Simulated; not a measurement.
CrF2: the effect of functional

The system is CrF2.

```xyz
3
Lattice="3.0365 0.0000 0.0000 -1.5182 2.6297 0.0000 0.0000 0.0000 4.8985" Properties=species:S:1:pos:R:3 pbc="T T T"
Cr    0.0000    0.0000    0.0000
F     0.0000    1.7531    1.2344
F     1.5182    0.8766    3.6641
```

Measurements of this composition are mostly on another form, of space group No. 14.

Alike in all runs:

```yaml
Program: an electronic-structure code
Task: band structure
Potentials_or_basis: built-in PAW
Cutoff: "420 eV (not typed: the program's choice for these potentials)"
k_mesh: 7 × 7 × 5
Occupations: fermi-dirac, width 0.05 eV
Spin: collinear spin, ferromagnetic start
Starting_moments: "[3.0, 0.0, 0.0] μB"
```

```csv
functional,pressure (GPa),largest force (eV/Å)
LDA,-8.2,1.58
PBE,1.2,1.06
PBEsol,-3.2,1.31
RPBE,?,?
```

Question: What does the run with functional RPBE give?

Answer: Pressure 5.3 GPa; largest force 0.87 eV/Å.

Caveats: a cell with one magnetic atom can't hold antiferromagnetic order, which such compounds often take; the PAW data sets come from PBE, with cores solved anew for the run's functional, which leaves a small shift of forces and pressure (some runs); forces of over 1 eV/Å show positions far from the minimum, so gaps and moduli don't describe the material at rest (some runs).

Wall time of the runs with 3 atoms in the input: RPBE band structure, 3.6 s; PBE band structure, 3.6 s; PBEsol band structure, 3.7 s; LDA band structure, 4.5 s. They ran on 2 threads of Arm Neoverse V2. Each time covers all that its run computed. The hosts were shared with other jobs. The program was a development build.
